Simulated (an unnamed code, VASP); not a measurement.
# One calculation of Ni, two programs

Contents of INCAR:

```
SYSTEM = Ni
ALGO = Normal ; EDIFF = 1E-6
ENCUT = 520 ; GGA = PE
ISIF = 2 ; ISMEAR = -1
LASPH = .True. ; LCHARG = .False.
LREAL = .False. ; LWAVE = .False.
NBANDS = 28 ; NELM = 60
PREC = Accurate ; SIGMA = 0.1
```

Contents of KPOINTS:

```
k-points
0
Gamma
  6 6 5
  0 0 0
```

POSCAR

```
Ni
1.0
    1.9070160000      3.2300790000      0.0000000000
    1.9070160000     -3.2300790000      0.0000000000
    0.0000000000      0.0000000000     -3.8148750000
Ni
4
Direct
    0.1549000000      0.8451000000      0.9190000000
    0.3451000000      0.6549000000      0.4190000000
    0.8451000000      0.1549000000      0.0810000000
    0.6549000000      0.3451000000      0.5810000000
```

Input for the unnamed code:

```yaml
crystal:
  lattice:
    - [1.907016, 3.230079, 0.0]
    - [1.907016, -3.230079, 0.0]
    - [0.0, 0.0, -3.814875]
  atoms:
    - { symbol: Ni, position: [0.1549, 0.8451, 0.919] }
    - { symbol: Ni, position: [0.3451, 0.6549, 0.419] }
    - { symbol: Ni, position: [0.8451, 0.1549, 0.081] }
    - { symbol: Ni, position: [0.6549, 0.3451, 0.581] }
  symmetry: { tolerance: 0.0003 }
kpoints:
  mp_grid: { grid: [6, 6, 5], shift: [0, 0, 0] }
magnetization:
  spin_polarized: false
scf:
  occupations: { method: fermi_dirac }
hamiltonian:
  pseudopotentials: { kind: paw }
  xc: pbe
basis:
  ecutwfc: 420
output:
  forces: true
  stress: true
  eigenvalues: true
```

The cell was built by a generator and needn't be a form met in nature.

Alike in both runs: task single point; functional PBE; k mesh 6 × 6 × 5; no spin polarisation.

```csv
,VASP,unnamed code
version,VASP 6.6.1,unnamed code
potentials or method,"VASP PAW PBE potentials, release 64 (Ni)",PAW plane waves
plane-wave cutoff (eV),520,420
occupations,"fermi-dirac, width 0.1 eV",fermi-dirac
valence electrons in the cell,40,72
```

|  | VASP | unnamed code | unnamed code less VASP |
| --- | --- | --- | --- |
| gap on the k mesh at the Fermi level (eV) | none | none | - |
| pressure (GPa) | 21.1 | 21.5 | +0.39 |
| largest component of the traceless stress (GPa) | 7.94 | 8.02 | +0.083 |
| rms of the force components (eV/Å) | 0.307 | 0.313 | +0.0059 |

Atom by atom the forces differ by 0.006 eV/Å (rms over components). A gap of «none» marks a metal or a gap that the smearing closes. The two sets of potentials don't hold the same shells in valence.

Caveats: so large a pressure means that the cell lies far from this level's equilibrium, or that cutoff or potentials fall short (VASP); the run has no spin polarisation. Spin polarisation is off, so any magnetic state and its effect on volume and gap are missing.
